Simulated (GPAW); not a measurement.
Runs of GPAW 26.7.0 on CuO. It takes space group P6_3mc (No. 186, hexagonal). Conventional cell: a = 3.288 Å, b = 3.288 Å, c = 5.385 Å, α = 90.00°, β = 90.00°, γ = 120.00°. Around Cu (site symmetry 3m) lie 4 O at 2.01 to 2.02 Å. Around O (site symmetry 3m) lie 4 Cu at 2.01 to 2.02 Å. Measurements of this composition are mostly on another form, of space group No. 15.

| level | potentials or basis | eigensolver | pressure (GPa) | largest force (eV/Å) |
| --- | --- | --- | --- | --- |
| PBEsol | PAW data sets generated in the run's folder for this functional, pw | - | -13.7 | 0.04 |
| SCAN | GPAW PAW data sets (gpaw-data 1.2.1), pw | - | -14.4 | 0.04 |
| vdW-DF-cx | GPAW PAW data sets (gpaw-data 1.2.1), pw | - | - | 0.04 |
| BLYP | PAW data sets generated in the run's folder for this functional, pw | davidson | -4.8 | 0.04 |
| LDA | the program's PAW data sets (release 1.2.1) made for this functional, pw | - | -19.5 | 0.03 |
| r2SCAN | GPAW PAW data sets (gpaw-data 1.2.1), pw | - | (a) | 0.03 |
| revPBE | the program's PAW data sets (release 1.2.1) made for this functional, pw | - | (b) | 0.04 |
| PW91 | PAW data sets generated in the run's folder for this functional, pw | - | -8.6 | 0.04 |

Alike in all rows: task band structure; no spin polarisation; cell as given; k mesh 6 × 6 × 3; cutoff (eV) 800; smearing fermi-dirac 0.05 eV; the mesh is coarse, so values aren't converged.

Problem. Fill in the values left out.

Solution. (a) -13.2; (b) -4.4.

Caveats: all runs use coarse meshes; the run has no spin polarisation; with this Cu data set, volumes or pressures lay over 1.5 % or 2 GPa off other programs in two to four cells of ten (some runs); the PAW data sets were made with another functional, which shifts forces and pressure a little (some runs).

Runs at the PBE level aren't shown here.

Timing: 8 timed runs behind this (inputs of 4 atoms) took 2.2 to 6.6 min of wall time each (median 2.3 min), on one thread of Arm Neoverse V1. Among them: LDA band structure, 2.2 min; vdW-DF-cx band structure, 2.2 min; PW91 band structure, 2.3 min; PBEsol band structure, 2.3 min; r2SCAN band structure, 6.6 min; SCAN band structure, 6.6 min. Each time covers all that its run computed. The hosts were shared with other jobs, which can slow a run.
